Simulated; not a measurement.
AlGaN2 on the sites of AlCuO2 (No. 166): a relaxation of cell and atoms in a plane-wave code (PBEsol). It starts from a supercell of the PBEsol minimum, slightly strained and with each coordinate displaced at random by about 0.1 Å.

```yaml
crystal:
  lattice:
    - [1.5537957775, 0.8466453194, 5.4660900368]
    - [-3.0987893491, 1.691324265, 10.9299921266]
    - [0.0013490867, -1.8509299574, 5.4916779033]
  atoms:
    - { symbol: Al, position: [0.5109863424, 0.2708426079, 0.4506243813] }
    - { symbol: Ga, position: [-0.0549772764, 0.0127474487, 0.0602795675] }
    - { symbol: "N", position: [0.8439786669, 0.4835611189, 0.8723098823] }
    - { symbol: "N", position: [0.1706543818, 0.038427416, 0.0659860151] }
    - { symbol: Al, position: [0.430281487, 0.7670309088, 0.5605248] }
    - { symbol: Ga, position: [0.0073989583, 0.5039242377, -0.0363764357] }
    - { symbol: "N", position: [0.905228412, 0.9403828204, 0.9041287446] }
    - { symbol: "N", position: [0.1991262263, 0.5485545852, 0.0593804858] }
kpoints:
  mp_grid: { grid: [6, 4, 6] }
hamiltonian:
  xc: pbesol
scf:
  occupations: { method: fermi_dirac, width: 0.05 }
relax:
  f_tol: 0.01
  cell: {}
  max_steps: 120
```

Of the 23 recorded frames of the trajectory, 18 are shown, each with positions in Å and forces in eV/Å. The last, and any step after a large change of cell, is solved on a basis re-selected at its cell; pressure is positive in compression.

Step 1: energy 0.0 meV/atom from step 1, largest force component 8.488 eV/Å, pressure +12.00 GPa
```xyz
8
Lattice="1.5538 0.8466 5.4661 -3.0988 1.6913 10.9300 0.0013 -1.8509 5.4917" Properties=species:S:1:pos:R:3:forces:R:3 pbc="T T T"
Al   -0.0447    0.0566    8.2281    1.2617   -1.5333    0.3396
Ga   -0.1248   -0.1366    0.1699   -0.8400   -0.2078   -8.4883
N    -0.1859   -0.0822   14.6890    1.5721   -0.4098   -3.3601
N     0.1462    0.0873    1.7152    0.4561    0.6927    7.3292
Al   -1.7075    0.6241   13.8138    0.6345    3.9010   -0.2548
Ga   -1.5501    0.9259    5.3486    0.9359   -0.0724    7.8734
N    -1.5063    0.6834   20.1916   -2.9379   -0.5291    2.4764
N    -1.3904    0.9865    7.4102   -1.0824   -1.8414   -5.9154
```

Step 2: energy -234.7 meV/atom from step 1, largest force component 4.057 eV/Å, pressure +5.37 GPa
```xyz
8
Lattice="1.6579 0.9116 5.4895 -2.9299 1.7366 10.8828 0.0593 -1.7719 5.4645" Properties=species:S:1:pos:R:3:forces:R:3 pbc="T T T"
Al    0.0692    0.0956    8.2058    1.1565   -1.0688    0.5484
Ga   -0.1715   -0.0711    0.1133    0.0421    0.0238   -3.9670
N     0.0898    0.0212   14.7017    0.5111   -0.0334   -1.3543
N     0.1246    0.0830    1.7410    0.3729    0.1787    3.2610
Al   -1.4544    0.7666   13.7716    0.4335    2.4515   -0.1424
Ga   -1.4146    0.8979    5.4256    0.1572    0.2313    4.0570
N    -1.2608    0.9139   20.1338   -1.7760   -0.7114    1.2761
N    -1.2599    1.0271    7.2958   -0.8974   -1.0718   -3.6791
```

Step 3: energy -325.2 meV/atom from step 1, largest force component 2.150 eV/Å, pressure +3.51 GPa
```xyz
8
Lattice="1.8766 0.9716 5.4989 -2.4766 1.8654 10.6474 0.2868 -1.7137 5.3800" Properties=species:S:1:pos:R:3:forces:R:3 pbc="T T T"
Al    0.4292    0.1701    8.1126    0.5666   -0.6276    0.6088
Ga   -0.1692   -0.0545    0.1025    0.0069   -0.0620   -2.1503
N     0.6435    0.1653   14.5388    0.1055   -0.0242   -0.5930
N     0.2699    0.1152    1.7375    0.4551    0.1581    1.5287
Al   -0.8660    0.9543   13.5371    0.4140    1.5959   -0.0905
Ga   -1.1986    0.9672    5.3502   -0.1210    0.1735    1.7239
N    -0.5309    1.1216   19.8342   -1.1342   -0.5513    0.7962
N    -0.9122    1.1063    7.1167   -0.2928   -0.6624   -1.8237
```

Step 4: energy -384.5 meV/atom from step 1, largest force component 0.778 eV/Å, pressure -0.07 GPa
```xyz
8
Lattice="2.0842 1.0225 5.5561 -2.0097 1.9934 10.5073 0.5198 -1.6574 5.3454" Properties=species:S:1:pos:R:3:forces:R:3 pbc="T T T"
Al    0.7919    0.2368    8.1152   -0.0175   -0.2173    0.3698
Ga   -0.1623   -0.0560    0.0881    0.1529   -0.0377   -0.3322
N     1.1851    0.3048   14.5041    0.0224   -0.0490    0.0848
N     0.4355    0.1532    1.7425    0.0830    0.1393   -0.3457
Al   -0.2679    1.1501   13.4239    0.3807    0.6774   -0.1186
Ga   -0.9875    1.0476    5.3072   -0.5521    0.0319   -0.1508
N     0.2062    1.3058   19.7150   -0.5074   -0.2868    0.7783
N    -0.5609    1.1781    7.0051    0.4379   -0.2577   -0.2856
```

Step 5: energy -422.5 meV/atom from step 1, largest force component 0.746 eV/Å, pressure -0.36 GPa
```xyz
8
Lattice="2.2373 1.0307 5.5977 -1.5658 2.0459 10.3719 0.7239 -1.6351 5.3229" Properties=species:S:1:pos:R:3:forces:R:3 pbc="T T T"
Al    1.0930    0.2508    8.1049   -0.1802   -0.1290    0.4944
Ga   -0.1590   -0.0436    0.0926   -0.0921   -0.0305   -0.0212
N     1.6404    0.3328   14.4722   -0.0162    0.0361    0.0712
N     0.5755    0.1769    1.7203    0.2843    0.1240   -0.7225
Al    0.2714    1.2333   13.3167    0.2340    0.2645    0.1755
Ga   -0.8154    1.0650    5.2517   -0.7461   -0.0112   -0.4465
N     0.8740    1.3689   19.6226   -0.2019   -0.1914    0.5704
N    -0.1966    1.2138    6.8965    0.7177   -0.0626   -0.1211
```

Step 6: energy -465.4 meV/atom from step 1, largest force component 0.956 eV/Å, pressure +0.52 GPa
```xyz
8
Lattice="2.3620 1.0072 5.6418 -1.1380 2.0382 10.2618 0.9112 -1.6422 5.3231" Properties=species:S:1:pos:R:3:forces:R:3 pbc="T T T"
Al    1.3692    0.2167    8.1155   -0.2522   -0.1072    0.7083
Ga   -0.1741   -0.0205    0.0963   -0.3929    0.0369    0.2653
N     2.0562    0.2824   14.4749    0.0007    0.0811   -0.2669
N     0.7158    0.1844    1.6864    0.5939    0.1278   -0.8951
Al    0.7772    1.2297   13.2556    0.0939   -0.0494    0.5533
Ga   -0.6711    1.0500    5.2126   -0.9557    0.0249   -0.2004
N     1.4996    1.3250   19.5801    0.0192   -0.1727    0.0927
N     0.1618    1.2110    6.7970    0.8931    0.0586   -0.2573
```

Problem. How does the relaxation go on, and where does it end?

Solution. The middle of the trajectory is left out here.
Step 7: energy -493.0 meV/atom from step 1, largest force component 0.888 eV/Å, pressure +4.09 GPa
```xyz
8
Lattice="2.4751 0.9727 5.7099 -0.7197 2.0157 10.2076 1.0933 -1.6608 5.3543" Properties=species:S:1:pos:R:3:forces:R:3 pbc="T T T"
Al    1.6410    0.1665    8.1795   -0.2357   -0.1033    0.8668
Ga   -0.1997    0.0052    0.1033   -0.1314    0.1723    0.1048
N     2.4553    0.2109   14.5349    0.2117   -0.0508   -0.5842
N     0.8634    0.1906    1.6546    0.1308    0.1761   -0.5303
Al    1.2676    1.1944   13.2760    0.1313   -0.3057    0.8879
Ga   -0.5643    1.0364    5.1956    0.0163    0.0271    0.3213
N     2.1171    1.2368   19.6412    0.1051   -0.1421   -0.6892
N     0.5214    1.1988    6.7366   -0.2284    0.2265   -0.3770
```

Step 8: energy -545.1 meV/atom from step 1, largest force component 1.255 eV/Å, pressure -1.62 GPa
```xyz
8
Lattice="2.3369 1.0048 5.6886 -1.1583 2.0831 10.3677 0.9151 -1.6279 5.3676" Properties=species:S:1:pos:R:3:forces:R:3 pbc="T T T"
Al    1.3854    0.2156    8.2718   -0.3437   -0.3674    0.2710
Ga   -0.2965    0.0109    0.1367   -1.1738    0.1145    0.5437
N     2.0391    0.3124   14.5586    1.0660   -0.2359   -0.1641
N     0.8439    0.2264    1.5966    0.3503    0.3276   -0.2936
Al    0.7887    1.2373   13.4387   -0.1268   -0.2141    0.1611
Ga   -0.8992    1.0994    5.2843   -0.2279   -0.1760    1.2549
N     1.4764    1.3124   19.7810    0.4699    0.2334   -0.7411
N     0.2601    1.2591    6.7998   -0.0144    0.3180   -1.0320
```

Step 9: energy -642.0 meV/atom from step 1, largest force component 0.845 eV/Å, pressure -1.28 GPa
```xyz
8
Lattice="2.2337 1.1035 5.5699 -1.5819 2.2016 10.3213 0.7225 -1.5241 5.2535" Properties=species:S:1:pos:R:3:forces:R:3 pbc="T T T"
Al    1.1279    0.3289    8.2274   -0.4003   -0.6291   -0.3176
Ga   -0.4765   -0.0201    0.1854   -0.7748   -0.5024    0.4490
N     1.7166    0.5335   14.3094    0.7983   -0.1381    0.1466
N     0.8475    0.3488    1.4582    0.3312    0.8454    0.0142
Al    0.3302    1.3905   13.3580   -0.6813   -0.3336   -0.2855
Ga   -1.2746    1.1152    5.3160   -0.2479   -0.5266    0.8160
N     0.9053    1.5722   19.5003    0.6741    0.4734   -0.3425
N     0.0347    1.4290    6.6549    0.3010    0.8111   -0.4802
```

Step 15: energy -1002.7 meV/atom from step 1, largest force component 0.007 eV/Å, pressure -0.01 GPa
```xyz
8
Lattice="2.3323 0.4688 5.4546 -1.5438 0.8843 10.0316 0.7607 -2.2592 5.4556" Properties=species:S:1:pos:R:3:forces:R:3 pbc="T T T"
Al    1.2843   -1.1826    8.4117   -0.0069    0.0008    0.0020
Ga   -0.6492   -0.0633    0.2900    0.0042    0.0003    0.0000
N     1.9757   -1.5853   14.2890    0.0070   -0.0026    0.0010
N     0.8111    0.9121    1.0892   -0.0044    0.0014   -0.0037
Al    0.5124   -0.7405   13.4274   -0.0070    0.0010    0.0023
Ga   -1.4211    0.3788    5.3058    0.0037    0.0007   -0.0002
N     1.2038   -1.1431   19.3047    0.0073   -0.0025    0.0014
N     0.0392    1.3543    6.1050   -0.0045    0.0016   -0.0030
```

Step 16 (rejected): energy -1001.7 meV/atom from step 1, largest force component 0.311 eV/Å, pressure +0.26 GPa
```xyz
8
Lattice="2.3366 0.4517 5.4553 -1.5331 0.8553 10.0268 0.7678 -2.2736 5.4623" Properties=species:S:1:pos:R:3:forces:R:3 pbc="T T T"
Al    1.2863   -1.2107    8.4121   -0.0009    0.0512    0.0878
Ga   -0.6352   -0.0721    0.2919   -0.1705    0.2155   -0.0465
N     1.9799   -1.6259   14.2950    0.0792   -0.0380   -0.0443
N     0.8155    0.9171    1.0849    0.0612   -0.1877    0.0750
Al    0.5203   -0.7817   13.4293    0.0464    0.0611   -0.0245
Ga   -1.4069    0.3534    5.3085   -0.0413    0.2668   -0.1137
N     1.2184   -1.1954   19.3094   -0.0183   -0.0578   -0.0784
N     0.0497    1.3483    6.0962    0.0443   -0.3112    0.1447
```

Step 17: energy -1002.7 meV/atom from step 1, largest force component 0.004 eV/Å, pressure +0.01 GPa
```xyz
8
Lattice="2.3323 0.4686 5.4548 -1.5427 0.8836 10.0319 0.7608 -2.2597 5.4560" Properties=species:S:1:pos:R:3:forces:R:3 pbc="T T T"
Al    1.2845   -1.1835    8.4121   -0.0034    0.0017   -0.0005
Ga   -0.6490   -0.0632    0.2899    0.0007   -0.0004    0.0010
N     1.9765   -1.5866   14.2897    0.0037   -0.0010   -0.0005
N     0.8108    0.9127    1.0890   -0.0016    0.0002    0.0009
Al    0.5132   -0.7417   13.4281   -0.0026    0.0012   -0.0009
Ga   -1.4204    0.3786    5.3059    0.0022   -0.0013    0.0010
N     1.2052   -1.1448   19.3057    0.0024   -0.0007   -0.0007
N     0.0394    1.3545    6.1050   -0.0015    0.0003   -0.0003
```

Step 18: energy -1011.9 meV/atom from step 1, largest force component 0.019 eV/Å, pressure +0.95 GPa
```xyz
8
Lattice="2.3323 0.4686 5.4548 -1.5427 0.8836 10.0319 0.7608 -2.2597 5.4560" Properties=species:S:1:pos:R:3:forces:R:3 pbc="T T T"
Al    1.2845   -1.1835    8.4121   -0.0193    0.0115   -0.0106
Ga   -0.6490   -0.0632    0.2899   -0.0037    0.0001   -0.0031
N     1.9765   -1.5866   14.2897    0.0191   -0.0099    0.0103
N     0.8108    0.9127    1.0890    0.0034   -0.0012    0.0043
Al    0.5132   -0.7417   13.4281   -0.0185    0.0110   -0.0110
Ga   -1.4204    0.3786    5.3059   -0.0022   -0.0007   -0.0031
N     1.2052   -1.1448   19.3057    0.0178   -0.0097    0.0101
N     0.0394    1.3545    6.1050    0.0034   -0.0010    0.0031
```

Step 19: energy -1012.5 meV/atom from step 1, largest force component 0.003 eV/Å, pressure -0.06 GPa
```xyz
8
Lattice="2.3682 0.4513 5.4813 -1.4885 0.8572 10.0478 0.7959 -2.2764 5.4810" Properties=species:S:1:pos:R:3:forces:R:3 pbc="T T T"
Al    1.3375   -1.2089    8.4455   -0.0005    0.0012    0.0019
Ga   -0.6460   -0.0647    0.2886    0.0004   -0.0006   -0.0025
N     2.0608   -1.6264   14.3423    0.0001   -0.0008   -0.0023
N     0.8186    0.9081    1.0933   -0.0010    0.0007    0.0031
Al    0.5932   -0.7803   13.4695    0.0003    0.0006    0.0019
Ga   -1.3902    0.3639    5.3126    0.0003   -0.0007   -0.0032
N     1.3165   -1.1978   19.3662    0.0006   -0.0011   -0.0021
N     0.0743    1.3366    6.1173   -0.0005    0.0007    0.0030
```

Step 20: energy -1012.5 meV/atom from step 1, largest force component 0.001 eV/Å, pressure 0.00 GPa
```xyz
8
Lattice="2.3689 0.4501 5.4810 -1.4876 0.8564 10.0463 0.7973 -2.2764 5.4808" Properties=species:S:1:pos:R:3:forces:R:3 pbc="T T T"
Al    1.3392   -1.2097    8.4452   -0.0001    0.0001   -0.0004
Ga   -0.6460   -0.0645    0.2884    0.0002   -0.0001    0.0002
N     2.0629   -1.6276   14.3410    0.0000    0.0000    0.0007
N     0.8188    0.9073    1.0934    0.0001    0.0000   -0.0003
Al    0.5953   -0.7815   13.4683   -0.0001    0.0001   -0.0004
Ga   -1.3898    0.3637    5.3116    0.0000    0.0000    0.0001
N     1.3191   -1.1994   19.3642    0.0000    0.0000    0.0007
N     0.0750    1.3355    6.1166    0.0000    0.0000   -0.0004
```

Step 21: energy -1012.7 meV/atom from step 1, largest force component 0.001 eV/Å, pressure +0.03 GPa
```xyz
8
Lattice="2.3689 0.4501 5.4810 -1.4876 0.8564 10.0463 0.7973 -2.2764 5.4808" Properties=species:S:1:pos:R:3:forces:R:3 pbc="T T T"
Al    1.3392   -1.2097    8.4452   -0.0002    0.0001   -0.0004
Ga   -0.6460   -0.0645    0.2884    0.0001   -0.0001    0.0000
N     2.0629   -1.6276   14.3410    0.0001   -0.0001    0.0008
N     0.8188    0.9073    1.0934    0.0001    0.0000   -0.0003
Al    0.5953   -0.7815   13.4683   -0.0001    0.0001   -0.0005
Ga   -1.3898    0.3637    5.3116   -0.0001    0.0000    0.0000
N     1.3191   -1.1994   19.3642    0.0001   -0.0001    0.0008
N     0.0750    1.3355    6.1166    0.0000    0.0000   -0.0004
```

Step 22: energy -1012.7 meV/atom from step 1, largest force component 0.000 eV/Å, pressure 0.00 GPa
```xyz
8
Lattice="2.3701 0.4495 5.4819 -1.4858 0.8555 10.0470 0.7984 -2.2770 5.4817" Properties=species:S:1:pos:R:3:forces:R:3 pbc="T T T"
Al    1.3408   -1.2105    8.4463   -0.0001    0.0000    0.0000
Ga   -0.6459   -0.0645    0.2884    0.0000    0.0000   -0.0001
N     2.0656   -1.6289   14.3429    0.0001    0.0000    0.0000
N     0.8190    0.9072    1.0936    0.0000    0.0000    0.0001
Al    0.5979   -0.7828   13.4698   -0.0001    0.0000   -0.0001
Ga   -1.3888    0.3632    5.3119    0.0000    0.0000    0.0000
N     1.3227   -1.2011   19.3664    0.0001    0.0000    0.0000
N     0.0761    1.3349    6.1171    0.0000    0.0000    0.0001
```

Step 23: energy -1012.7 meV/atom from step 1, largest force component 0.000 eV/Å, pressure 0.00 GPa
```xyz
8
Lattice="2.3701 0.4495 5.4819 -1.4858 0.8555 10.0470 0.7984 -2.2770 5.4817" Properties=species:S:1:pos:R:3:forces:R:3 pbc="T T T"
Al    1.3408   -1.2105    8.4463   -0.0001    0.0000    0.0000
Ga   -0.6459   -0.0645    0.2884    0.0000    0.0000   -0.0001
N     2.0656   -1.6289   14.3429    0.0001    0.0000    0.0000
N     0.8190    0.9072    1.0936    0.0000    0.0000    0.0001
Al    0.5979   -0.7828   13.4698   -0.0001    0.0000   -0.0001
Ga   -1.3888    0.3632    5.3119    0.0000    0.0000    0.0000
N     1.3227   -1.2011   19.3664    0.0001    0.0000    0.0001
N     0.0761    1.3349    6.1171    0.0000    0.0000    0.0000
```

In 20 steps the volume changed by -4.6 %; between the first SCF and the last, each on a basis chosen for its cell, the energy fell by 1013 meV an atom. Final cell: it is trigonal, P3m1 (No. 156); conventional cell a = 3.147 Å, c = 5.096 Å, 10.93 Å³ an atom. Al is surrounded by 4 N at 1.90–1.91 Å; Ga is surrounded by 4 N at 1.93–1.96 Å; N is surrounded by 3 Al at 1.91 Å and 1 Ga at 1.96 Å; N is surrounded by 1 Al at 1.90 Å and 3 Ga at 1.93 Å.

Run as `dft run input.yaml --threads 2 --pin off --max-ram 2211MiB --backend cpu --events-out ev --progress --plain --runs-dir out`. It took 12 min on 2 threads of Intel(R) Xeon(R) Processor @ 2.50GHz (Skylake/Cascade Lake) (shared host), load about 0.9 per core; peak host memory 0.5 GiB.

Simulation only: spin-unpolarised, and no claim that this is the phase found in nature.
